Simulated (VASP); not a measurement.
Crystal: In2WSe3.

```
In W Se
1.0
     6.63849    0.00000    0.00000
    -3.31924    5.74910    0.00000
     0.00000    0.00000    3.85047
In W Se
2 1 3
Direct
  0.66667 0.33333 0.50000
  0.33333 0.66667 0.50000
  0.00000 0.00000 0.50000
  0.00000 0.50000 0.00000
  0.50000 0.50000 0.00000
  0.50000 0.00000 0.00000
```

The cell was built by a generator and needn't be a form met in nature.

- Program: VASP 6.6.1
- Task: relaxation of cell and atoms
- Functional: PBE
- Potentials or basis: VASP PAW PBE potentials, release 64 (In_d, W_sv, Se)
- Cutoff: 520 eV
- k mesh: 3 × 3 × 4
- Occupations: gaussian, width 0.15 eV
- Spin: no spin polarisation

At the start: pressure 3.5 GPa; volume 24.49 Å³/atom.

**Question.** Where does the relaxation end?

**Answer.** Over 7 steps the energy falls by 79.9 meV/atom and the volume is 26.84 Å³/atom (+9.6 %); space group P6/mmm (No. 191, to 0.05 Å).

Step by step:
```csv
step,energy change (eV),largest force (eV/Å),pressure (GPa),volume (Å³)
1,0.0000,0.0000,3.54,146.95
2,-0.2549,0.0000,-0.34,158.68
3,-0.2851,0.0000,-1.94,165.39
4,-0.4533,0.0000,-1.32,166.07
5,-0.4625,0.0000,-1.09,166.16
6,-0.4625,0.0000,-1.18,166.15
7,-0.4796,0.0000,0.15,161.04
```

Final structure:
```xyz
6
Lattice="7.1814 0.0000 0.0000 -3.5907 6.2193 0.0000 0.0000 0.0000 3.6056" Properties=species:S:1:pos:R:3 pbc="T T T"
In    3.5907    2.0731    1.8028
In    0.0000    4.1462    1.8028
W     0.0000    0.0000    1.8028
Se   -1.7953    3.1096    0.0000
Se    1.7953    3.1096    0.0000
Se    3.5907    0.0000    0.0000
```

Caveat: the k mesh is coarse (spacing up to 0.41 Å⁻¹), so the values aren't converged.

Run time: the PBE cell relaxation behind this (6 atoms in its input) took 63 s of wall time on 2 MPI ranks of Intel Xeon 6975P-C (Granite Rapids). Launch command: `mpirun -np 2 vasp_std > vasp.out`. The host was shared with other jobs.
